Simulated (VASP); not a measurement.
# BH₃: training a force field on the fly

BH₃, molecule in box, 4 atoms in the cell. PBE, machine-learned force field trained on the fly; PAW potentials B, H (PBE set).

## Input

INCAR.step1:
```
SYSTEM = BH3
PREC     = Normal         ! precision mode
ENCUT    = 320            ! plane-wave cutoff, eV
EDIFF    = 1E-5           ! SCF threshold, eV
LREAL    = .False.        ! projectors in reciprocal space
ALGO     = Fast           ! electronic algorithm
NELMIN   = 4            
NELM     = 100            ! most SCF steps
ISYM     = 0            
ISMEAR   = 0              ! smearing method
SIGMA    = 0.05           ! smearing width, eV
LWAVE    = .False.        ! write WAVECAR
LCHARG   = .False.        ! write CHGCAR
IBRION   = 0              ! ionic algorithm
ISIF     = 2              ! what is computed and relaxed
TEBEG    = 300          
POTIM    = 0.7            ! step
RANDOM_SEED= 56198 0 0    
MDALGO   = 1            
ANDERSEN_PROB= 0.1          
NSW      = 160            ! ionic steps
ML_LMLFF = .True.       
ML_MODE  = train        
ML_CTIFOR= 1E-6         
ML_WTSIF = 1E-10        
ML_NMDINT= 1            
ML_ICRITERIA= 0             
```

INCAR.step2, as INCAR.step1 but for:
```
- TEBEG = 300
- RANDOM_SEED = 56198 0 0
- MDALGO = 1
- ANDERSEN_PROB = 0.1
- NSW = 160
- ML_CTIFOR = 1E-6
- ML_NMDINT = 1
- ML_ICRITERIA = 0
+ TEBEG = 180
+ RANDOM_SEED = 846818 0 0
+ MDALGO = 3
+ LANGEVIN_GAMMA = 10 10
+ NSW = 2500
+ TEEND = 375
+ ML_CTIFOR = 0.02
+ ML_NMDINT = 2
```

INCAR.step3:
```
SYSTEM = BH3
PREC     = Normal         ! precision mode
ENCUT    = 320            ! plane-wave cutoff, eV
EDIFF    = 1E-5           ! SCF threshold, eV
LREAL    = .False.        ! projectors in reciprocal space
ALGO     = Fast           ! electronic algorithm
NELMIN   = 4            
NELM     = 100            ! most SCF steps
ISYM     = 0            
ISMEAR   = 0              ! smearing method
SIGMA    = 0.05           ! smearing width, eV
LWAVE    = .False.        ! write WAVECAR
LCHARG   = .False.        ! write CHGCAR
ML_LMLFF = .True.       
ML_MODE  = refit        
ML_WTSIF = 1E-10         
```

INCAR.step4:
```
SYSTEM = BH3
PREC     = Normal         ! precision mode
ENCUT    = 320            ! plane-wave cutoff, eV
ISYM     = 0            
ISMEAR   = 0              ! smearing method
SIGMA    = 0.05           ! smearing width, eV
LWAVE    = .False.        ! write WAVECAR
LCHARG   = .False.        ! write CHGCAR
ML_LMLFF = .True.       
ML_MODE  = run          
NWRITE   = 2            
IBRION   = -1             ! ionic algorithm
NSW      = 0              ! ionic steps
```

INCAR.step5:
```
SYSTEM = BH3
PREC     = Normal         ! precision mode
ENCUT    = 320            ! plane-wave cutoff, eV
EDIFF    = 1E-5           ! SCF threshold, eV
LREAL    = .False.        ! projectors in reciprocal space
ALGO     = Fast           ! electronic algorithm
NELMIN   = 4            
NELM     = 100            ! most SCF steps
ISYM     = 0            
ISMEAR   = 0              ! smearing method
SIGMA    = 0.05           ! smearing width, eV
LWAVE    = .False.        ! write WAVECAR
LCHARG   = .False.        ! write CHGCAR
```

INCAR.step6:
```
SYSTEM = BH3
PREC     = Normal         ! precision mode
ENCUT    = 320            ! plane-wave cutoff, eV
ISYM     = 0            
ISMEAR   = 0              ! smearing method
SIGMA    = 0.05           ! smearing width, eV
LWAVE    = .False.        ! write WAVECAR
LCHARG   = .False.        ! write CHGCAR
ML_LMLFF = .True.       
ML_MODE  = run          
NWRITE   = 0            
IBRION   = 2              ! ionic algorithm
NSW      = 300            ! ionic steps
EDIFFG   = -2E-4          ! ionic threshold
ISIF     = 2              ! what is computed and relaxed
```

INCAR.step9, as INCAR.step6 but for:
```
- IBRION = 2
- NSW = 300
- EDIFFG = -2E-4
- ISIF = 2
+ IBRION = 5
+ NFREE = 2
+ POTIM = 0.01
+ NSW = 1
```

KPOINTS:
```
k-points
0
Gamma
  1 1 1
```

POSCAR.step1:
```
BH3
1.0
    8.0000000000      0.0000000000      0.0000000000
    0.0000000000      8.0000000000      0.0000000000
    0.0000000000      0.0000000000      7.5000000000
B H
1 3
Direct
    0.4818750000      0.5247937500      0.5031933300
    0.6029125000      0.5743937600      0.5797133300
    0.4456125000      0.3802062500      0.5096066700
    0.3970875000      0.6197937500      0.4202866700
```

Commands (each step's output is kept before the next begins):
```
cat potpaw_PBE.64/B/POTCAR potpaw_PBE.64/H/POTCAR > POTCAR
cp INCAR.step1 INCAR
cp POSCAR.step1 POSCAR
mpirun -np 4 vasp_gam > vasp.out
cp ML_ABN ../ML_AB
cp CONTCAR POSCAR
cp ../ML_AB ML_AB
cp INCAR.step2 INCAR
mpirun -np 4 vasp_gam > vasp.out
cp ML_ABN ../ML_AB
cp CONTCAR POSCAR
cp ../ML_AB ML_AB
cp INCAR.step3 INCAR
mpirun -np 4 vasp_gam > vasp.out
cp ML_FFN ../ML_FF
cp ../ML_FF ML_FF
rm ML_AB
cp INCAR.step4 INCAR
mpirun -np 4 vasp_gam > vasp.out
cp INCAR.step5 INCAR
mpirun -np 4 vasp_gam > vasp.out
cp INCAR.step6 INCAR
mpirun -np 4 vasp_gam > vasp.out
cp CONTCAR ../POSCAR.min
cp CONTCAR POSCAR
cp INCAR.step5 INCAR
mpirun -np 4 vasp_gam > vasp.out
cp INCAR.step4 INCAR
mpirun -np 4 vasp_gam > vasp.out
cp INCAR.step9 INCAR
mpirun -np 4 vasp_gam > vasp.out
# HESSEMAT: energy, positions and Cartesian Hessian from this step
cp HESSEMAT ../HESSEMAT
```

## Result

- Force error of the fit (eV/Å): 0.002
- Energy error of the fit (eV/atom): 0.0000
- DFT steps: 160

The training runs are MD at 180 to 375 K, 1.9 ps in all.

Between the last frame of the training run and the structure relaxed on the force field, the force field gives 0.134 eV and DFT 0.133 eV.

ML_LOGFILE.step1:
```
# STATUS This line describes the overall status of each step.
# STATUS
# STATUS nstep ..... MD time step or input structure counter
# STATUS state ..... One-word description of step action
# STATUS             - "accurate"  (1) : Errors are low, force field is used
# STATUS             - "threshold" (2) : Errors exceeded threshold, structure is sampled from ab initio
# STATUS             - "learning"  (3) : Stored configurations are used for training force field
# STATUS             - "critical"  (4) : Errors are high, ab initio sampling and learning is enforced
# STATUS             - "predict"   (5) : Force field is used in prediction mode only, no error checking
# STATUS             - "predfast"  (6) : Prediction mode only, no error checking, no error estimates
# STATUS             - "interval"  (7) : Errors exceeded threshold, but too close to last sampling (ML_NMDINT)
# STATUS is ........ Integer representation of above one-word description (integer in parenthesis)
# STATUS doabin .... Perform ab initio calculation (T/F)
# STATUS iff ....... Force field available (T/F, False after startup hints to possible convergence problems)
[... 34 lines left out ...]
BEEF                  157   2.64986670E-06   4.85522675E-04   2.59105272E-04   1.00000000E-06   1.70963414E-02   9.13108335E-03
BEEF                  158   2.77476248E-06   6.65744702E-04   3.31539263E-04   1.00000000E-06   1.66935769E-02   8.95591623E-03
BEEF                  159   3.22573151E-06   9.88480086E-04   4.80290711E-04   1.00000000E-06   1.81474936E-02   9.73927579E-03
BEEF                  160   3.29877324E-06   1.07758396E-03   5.28848085E-04   1.00000000E-06   1.76914443E-02   9.49604599E-03
ERR                   157   6.31720021E-05   2.75128081E-03   1.13008426E+00
ERR                   158   6.24016513E-05   2.74183383E-03   1.13143344E+00
ERR                   159   7.04359549E-05   2.96110819E-03   1.13445537E+00
ERR                   160   6.82997120E-05   2.91009945E-03   1.14097770E+00
```

ML_LOGFILE.step2:
```
# STATUS This line describes the overall status of each step.
# STATUS
# STATUS nstep ..... MD time step or input structure counter
# STATUS state ..... One-word description of step action
# STATUS             - "accurate"  (1) : Errors are low, force field is used
# STATUS             - "threshold" (2) : Errors exceeded threshold, structure is sampled from ab initio
# STATUS             - "learning"  (3) : Stored configurations are used for training force field
# STATUS             - "critical"  (4) : Errors are high, ab initio sampling and learning is enforced
# STATUS             - "predict"   (5) : Force field is used in prediction mode only, no error checking
# STATUS             - "predfast"  (6) : Prediction mode only, no error checking, no error estimates
# STATUS             - "interval"  (7) : Errors exceeded threshold, but too close to last sampling (ML_NMDINT)
# STATUS is ........ Integer representation of above one-word description (integer in parenthesis)
# STATUS doabin .... Perform ab initio calculation (T/F)
# STATUS iff ....... Force field available (T/F, False after startup hints to possible convergence problems)
[... 28 lines left out ...]
STATUS               2499  accurate  1      F      T      2499      2499
STATUS               2500  accurate  1      F      T      2500      2500
SPRSC                   0       160       160 B         20        20 H         53        53
BEEF                 2497   9.07252463E-06   9.17729997E-04   4.87594039E-04   2.00000000E-02   2.15901435E-02   1.04056324E-02
BEEF                 2498   9.49109416E-06   9.13711828E-04   4.75559341E-04   2.00000000E-02   2.16260396E-02   1.03413135E-02
BEEF                 2499   1.00354022E-05   9.55572291E-04   4.96398459E-04   2.00000000E-02   2.16955948E-02   1.03300568E-02
BEEF                 2500   1.06417932E-05   1.04719727E-03   5.38399327E-04   2.00000000E-02   2.17358083E-02   1.03232055E-02
ERR                     0   6.82949119E-05   2.91237686E-03   1.14121289E+00
```

ML_LOGFILE.step3:
```
# STATUS This line describes the overall status of each step.
# STATUS
# STATUS nstep ..... MD time step or input structure counter
# STATUS state ..... One-word description of step action
# STATUS             - "accurate"  (1) : Errors are low, force field is used
# STATUS             - "threshold" (2) : Errors exceeded threshold, structure is sampled from ab initio
# STATUS             - "learning"  (3) : Stored configurations are used for training force field
# STATUS             - "critical"  (4) : Errors are high, ab initio sampling and learning is enforced
# STATUS             - "predict"   (5) : Force field is used in prediction mode only, no error checking
# STATUS             - "predfast"  (6) : Prediction mode only, no error checking, no error estimates
# STATUS             - "interval"  (7) : Errors exceeded threshold, but too close to last sampling (ML_NMDINT)
# STATUS is ........ Integer representation of above one-word description (integer in parenthesis)
# STATUS doabin .... Perform ab initio calculation (T/F)
# STATUS iff ....... Force field available (T/F, False after startup hints to possible convergence problems)
[... 19 lines left out ...]
# BEEF bee_max_stress ... Bayesian error estimate of stresses (max) (kB)
# BEEF bee_ave_stress ... Bayesian error estimate of stresses (average) (kB)
# BEEF              nstep       bee_energy    bee_max_force    bee_ave_force        threshold   bee_max_stress   bee_ave_stress
# BEEF                  2                3                4                5                6                7                8
# SPRSC This line shows the results of sparsification regarding the number
# SPRSC of reference structures and local reference configurations.
# SPRSC
STATUS                  0  learning  3      T      F         0         0
STATUS                  1  accurate  1      F      T         1         1
SPRSC                   0       160       160 B         20        20 H         53        53
ERR                     0   4.26021191E-05   1.69330705E-03   1.14811165E+00
```

Limits: the nuclei move classically.

VASP 6.6.1 took 60 s on 4 cores (Intel Xeon 6975P-C (Granite Rapids)), a shared host.
